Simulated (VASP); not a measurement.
# C: convergence, energy difference of two geometries

C, Fd-3m (no. 227), 2 atoms in the cell. LAK, energy difference of two geometries; PAW potentials C (PBE set). VASP 6.6.1.

Wanted: energy difference within 0.125 meV/atom.

What the run is for: energy difference; Second geometry: volume scaled by 0.94.

Caution: the series after EDIFF ran at its loose choice, so their scatter is partly unfinished convergence.

The series start from Plane-wave cutoff (eV): 520; k-point mesh: 11 × 11 × 11; Precision mode (PREC): Accurate; Electronic threshold (eV): 1e-6; Aspherical gradient terms in the spheres (LASPH): yes; Electronic algorithm: ALGO=Normal. Each series keeps the choices made before it, and each single choice may use up half of a tolerance. Times cover all steps of a run.

## Plane-wave cutoff (eV)

| Plane-wave cutoff (eV) | Energy difference (meV/atom) | Time (s) |
|---|---|---|
| 320 | 38.39 | 19 |
| 400 | 41.25 | 22 |
| 460 | 42.28 | 41 |
| 520 | 42.40 | 44 |
| 600 | 41.70 | 46 |
| 700 | 40.60 | 47 |
| 840 (reference) | 40.56 | 50 |

Chosen: 700, the loosest value from which every tighter one stays within half of the tolerance.

## k-point mesh

| k-point mesh | Energy difference (meV/atom) | Time (s) |
|---|---|---|
| 4 × 4 × 4 | 43.42 | 22 |
| 5 × 5 × 5 | 41.31 | 22 |
| 6 × 6 × 6 | 40.85 | 25 |
| 7 × 7 × 7 | 40.62 | 28 |
| 9 × 9 × 9 | 40.63 | 37 |
| 11 × 11 × 11 | 40.60 | 47 |
| 13 × 13 × 13 | 40.62 | 64 |
| 17 × 17 × 17 | 40.61 | 137 |
| 21 × 21 × 21 (reference) | 40.60 | 201 |

Chosen: 7 × 7 × 7.

## Precision mode (PREC)

| Precision mode (PREC) | Energy difference (meV/atom) | Time (s) |
|---|---|---|
| SingleN | 38.97 | 17 |
| Normal | 40.55 | 17 |
| Accurate (reference) | 40.62 | 28 |

Chosen: Accurate; the one before it in the list is off by more than half of the tolerance.

## Electronic threshold (eV)

| Electronic threshold (eV) | Energy difference (meV/atom) | Time (s) |
|---|---|---|
| 0.001 | 40.55 | 22 |
| 0.0001 | 40.62 | 24 |
| 1e-5 | 40.62 | 25 |
| 1e-6 | 40.62 | 28 |
| 1e-7 (reference) | 40.62 | 34 |

Chosen: 0.0001.

## Aspherical gradient terms in the spheres (LASPH)

| Aspherical gradient terms in the spheres (LASPH) | Energy difference (meV/atom) | Time (s) |
|---|---|---|
| no | 40.62 | 16 |
| yes (reference) | 40.62 | 24 |

Chosen: no.

## Electronic algorithm

| Electronic algorithm | Energy difference (meV/atom) | Time (s) |
|---|---|---|
| ALGO=Normal | 40.62 | 16 |
| ALGO=Fast | 40.61 | 20 |
| ALGO=VeryFast | 40.62 | 24 |
| ALGO=All ISEARCH=1 | 40.62 | 14 |
| ALGO=All ISEARCH=0 | 40.62 | 15 |
| ALGO=Damped TIME=0.4 | 40.62 | 16 |
| ALGO=Damped TIME=0.1 | 40.62 | 23 |

Chosen: ALGO=All ISEARCH=1; it saves 1.9 s of 16.

## All choices together

| Input | Energy difference (meV/atom) | Time (s) |
|---|---|---|
| the program's defaults (naive) | 42.47 | 3.4 |
| chosen settings | 40.62 | 14 |
| reference settings throughout | 40.55 | 224 |

The tolerance is met.

## The input

INCAR:
```
ALGO = All
EDIFF = 1E-4
EFERMI = MIDGAP
ENCUT = 700
GGA_COMPAT = F
ISEARCH = 1
ISIF = 2
ISMEAR = 0
LASPH = F
LCHARG = F
LMIXTAU = T
LREAL = F
LWAVE = F
METAGGA = LAK
NELM = 120
PREC = Accurate
SIGMA = 0.03
```

KPOINTS:
```
Automatic mesh
0
Gamma
  7 7 7
  0 0 0
```

POSCAR.step1:
```
C
1.0
    0.0000000000      1.7833700000      1.7833700000
    1.7833700000      0.0000000000      1.7833700000
    1.7833700000      1.7833700000      0.0000000000
C
2
Direct
    0.7500000000      0.7500000000      0.7500000000
    0.5000000000      0.5000000000      0.5000000000
```

POSCAR.step2:
```
C
1.0
    0.0000000000      1.7469644787      1.7469644787
    1.7469644787      0.0000000000      1.7469644787
    1.7469644787      1.7469644787      0.0000000000
C
2
Direct
    0.7500000000      0.7500000000      0.7500000000
    0.5000000000      0.5000000000      0.5000000000
```

Commands (each step's output is kept before the next begins):
```
cat potpaw_PBE.64/C/POTCAR > POTCAR
cp POSCAR.step1 POSCAR
mpirun -np 1 vasp_std > vasp.out
cp POSCAR.step2 POSCAR
mpirun -np 1 vasp_std > vasp.out
```

The chosen input took VASP 6.6.1 14 s on 1 core (Intel Xeon Platinum 8488C (Sapphire Rapids)), a shared host.

## An input that fails: one k point for a small cell

It runs to its end, but against the unchanged starting input it is off by 757.38 meV/atom in the energy difference.

k mesh: 11 × 11 × 11 becomes 1 × 1 × 1.

Changes against the starting input:
```
(all steps)
- NELM = 120
+ NELM = 81
```
